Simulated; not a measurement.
# Two self-consistent states of FeRh

An SCF can end in more than one state. Here FeRh, a structure type of another compound, with these elements put in, is run from each state found earlier: which lies lowest, and what else changes?

All numbers below are computed with an electronic-structure code (DFT, r2SCAN, with U_eff = 6.79 eV on Fe d, U_eff = 1.93 eV on Rh d, plane waves, PAW).

## Step 1: The cell

The structure is cubic, space group Pm-3m (No. 221). The conventional cell has a = 2.794 Å, b = 2.794 Å, c = 2.794 Å, α = 90.00°, β = 90.00°, γ = 90.00°. Around Fe (site symmetry m-3m) lie 8 Rh at 2.42 Å. Around Rh (site symmetry m-3m) lie 8 Fe at 2.42 Å.

The coordinates stand in the input below.

The states: A, no atom with a moment over 0.3 μB (no spin polarisation); B, Fe1 up, Rh2 up (collinear spin). Each run reads its own saved solution as saved_state.

## Step 2: State A: the run

File input.yaml:

```yaml
crystal:
  lattice:
    - [2.793662, 0.0, 0.0]
    - [0.0, 2.793662, 0.0]
    - [0.0, 0.0, 2.793662]
  atoms:
    - { symbol: Fe, position: [0.0, 0.0, 0.0] }
    - { symbol: Rh, position: [0.5, 0.5, 0.5] }
  symmetry: { detect: false, time_reversal: true }
kpoints:
  mp_grid: { grid: [8, 8, 8], shift: [0, 0, 0] }
magnetization:
  spin_polarized: false
scf:
  occupations: { method: fermi_dirac }
  lower_state_search: "off"
  max_iter: 200
hamiltonian:
  pseudopotentials: { kind: paw }
  xc: r2scan
  hubbard:
    projectors: all-electron-ortho-atomic
    sites:
      - { species: Fe, l: d, u_eff: 6.79 }
      - { species: Rh, l: d, u_eff: 1.93 }
basis:
  ecutwfc: 500
  fft_grid_basis: typed
output:
  forces: true
  stress: true
  eigenvalues: true
  bader: true
  populations: true
  elf: true
  write_potential: true
  volumetric_format: npy
  dos:
    e_range: [-12, 8]
    de: 0.05
    projected: { site_lists: { Fe: [Fe], Rh: [Rh] } }
checkpoint:
  read: saved_state
```

## Step 4: State B: the run

Changes to input.yaml since step 2:

```diff
@@ -6,4 +6,4 @@
   atoms:
-    - { symbol: Fe, position: [0.0, 0.0, 0.0] }
-    - { symbol: Rh, position: [0.5, 0.5, 0.5] }
+    - { symbol: Fe, position: [0.0, 0.0, 0.0], spin: 4.0 }
+    - { symbol: Rh, position: [0.5, 0.5, 0.5], spin: 1.0 }
   symmetry: { detect: false, time_reversal: true }
@@ -11,4 +11,15 @@
   mp_grid: { grid: [8, 8, 8], shift: [0, 0, 0] }
+  band_path:
+    path:
+      - [0.0, 0.0, 0.0]
+      - [0.0, 0.5, 0.0]
+      - [0.5, 0.5, 0.0]
+      - [0.0, 0.0, 0.0]
+      - [0.5, 0.5, 0.5]
+      - [0.0, 0.5, 0.0]
+      - [0.5, 0.5, 0.5]
+      - [0.5, 0.5, 0.0]
+    npoints: 8
 magnetization:
-  spin_polarized: false
+  spin_polarized: true
 scf:
```

(Steps that only read results are left out.)

Q: Predict the outcome of this session. Wanted: for each run, free energy; largest site moment; size of the net moment; gap; pressure; largest force.

**Answer**, as computed:

| state | free energy (meV/atom) | largest site moment (μB) | size of the net moment (μB/cell) | gap (eV) | pressure (GPa) | largest force (eV/Å) | SCF cycles |
| --- | --- | --- | --- | --- | --- | --- | --- |
| A | 1664.8 | – | – | metal | 76.6 | 0.00 | 39 |
| B | 0.0 | 3.52 | 4.18 | metal | 92.0 | 0.00 | 12 |

**Reading.** State B lies lowest, 1664.8 meV per atom under state A. At the same volume their pressures differ by 15.4 GPa, the state with the larger moments having the higher pressure, so it wants the larger volume, as magnetism tends to expand a lattice. Not all runs allow spin: where it is off, the gap in energy is mostly the cost of forbidding moments, not two ends of one search.

Caveats: atoms or cell far from equilibrium.

Cost: of two timed runs behind this (inputs of 2 atoms), the shorter took 2.6 min of wall time and the longer 5.1 min, on one thread (processor not recorded). The program was a development build.
